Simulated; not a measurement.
# Pressure coefficients of MgSe

```cif
data_structure
_symmetry_space_group_name_H-M 'F-43m'
_symmetry_Int_Tables_number 216
_cell_length_a 5.9959
_cell_length_b 5.9959
_cell_length_c 5.9959
_cell_angle_alpha 90.000
_cell_angle_beta 90.000
_cell_angle_gamma 90.000
_cell_volume 215.56
loop_
_atom_site_label
_atom_site_type_symbol
_atom_site_symmetry_multiplicity
_atom_site_Wyckoff_symbol
_atom_site_fract_x
_atom_site_fract_y
_atom_site_fract_z
_atom_site_occupancy
Mg1 Mg 4 a 0.00000 0.00000 0.00000 1
Se1 Se 4 d 0.25000 0.25000 0.75000 1
```

The runs use the primitive cell with vectors (0.000, 2.998, 2.998), (2.998, 0.000, 2.998), (2.998, 2.998, 0.000) Å, to which the k mesh refers.

The structure comes from a relaxation in the same program, started in the zincblende type, and has space group F-43m. Whether it is a known phase or the ground state wasn't checked.

Level of theory: DFT, PBE, all-electron LAPW, scalar-relativistic.

The runs use a Γ-centred 10×10×10 k mesh, Fermi–Dirac smearing of 0.03 eV, basis error target 1 meV/atom, no spin polarisation.

The cell is scaled evenly with fractional coordinates held. Semilocal gaps are too small, but their slopes carry over better.

```
V/V(cell)  P (GPa)  gap on the k mesh (eV)
   0.9750     1.19                   2.645
   1.0000    -0.01                   2.537
   1.0250    -1.06                   2.434
   1.0500    -1.99                   2.335
```

Q: From the rows at 0.9750 and 1.0250, what is the bulk modulus at the cell's volume?

A: B = −ΔP/Δln V = −[(-1.06) − (1.19)]/0.05001 = 45.0 GPa.

Q: What are the gap's volume deformation potential and pressure coefficient?

A: dEg/dln V = (2.434 − 2.645)/0.05001 = -4.22 eV, and dEg/dP = −(dEg/dln V)/B = 94 meV/GPa: pressure widens the gap.

Q: Predict the row at V/V(cell) = 0.9500. How far is a linear estimate of P off?

A: P = 2.55 GPa, gap 2.759 eV. The linear estimate P(cell) − B ln(V/V(cell)) = 2.30 GPa misses by 0.25 GPa, since the modulus grows under compression.

Time and hardware: 5 timed runs behind this (inputs of 2 atoms) took 13 to 19 s of wall time each (median 13 s), on one thread of Arm Neoverse V2. Launch command: `dft run input.yaml --threads 1 --pin off --max-ram 2048MiB --backend cpu --events-out ev --progress --plain --runs-dir out`. The hosts were shared, and the program was a development build.
